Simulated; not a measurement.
These are results of DFT PBE, scalar-relativistic, plane waves, PAW, and for the lanthanide a 4f-in-core norm-conserving potential, in the program, not measurements. Settings: cutoff 660 eV, Γ-centred meshes spaced at most about 0.3 Å⁻¹, and about 0.25 Å⁻¹ or finer for metals (2π included), Gaussian smearing. No spin polarisation.

Temperature and zero-point effects are left out.

Two forms of NdAs were relaxed alike.

A.

```xyz
4
Lattice="2.0177 -5.8009 0.0000 2.0177 5.8009 0.0000 0.0000 0.0000 4.4978" Properties=species:S:1:pos:R:3 pbc="T T T"
Nd    2.0177   -4.3254    1.1245
Nd    2.0177    4.3254    3.3734
As    2.0177   -1.3617    1.1245
As    2.0177    1.3617    3.3734
```

B.

```xyz
2
Lattice="0.0000 3.0141 3.0141 3.0141 0.0000 3.0141 3.0141 3.0141 0.0000" Properties=species:S:1:pos:R:3 pbc="T T T"
Nd    3.0141    3.0141    3.0141
As    0.0000    0.0000    0.0000
```

Task: Which would you expect to be lower, and how large is the difference?

Result: B is lower, by 203 meV/atom. A has space group Cmcm (No. 63), 26.3 Å³/atom and no gap on its mesh; B has the rock salt type, space group Fm-3m (No. 225), 27.4 Å³/atom and no gap. Counting As atoms around Nd (those within 1.25 times the shortest such distance or 1.15 times the sum of covalent radii, 1.27 where that leaves under three; a plus sign parts nearer from farther groups), A has Nd 5+2 and B has Nd 6. The lower one is the more open, so pressure narrows the difference. Origin: A, invented; B, reached from a cell as deposited in COD, among other starts.

Cells relaxed within their symmetry can be saddle points.

The lanthanide is trivalent by construction, without f bands, f moments or other valences.
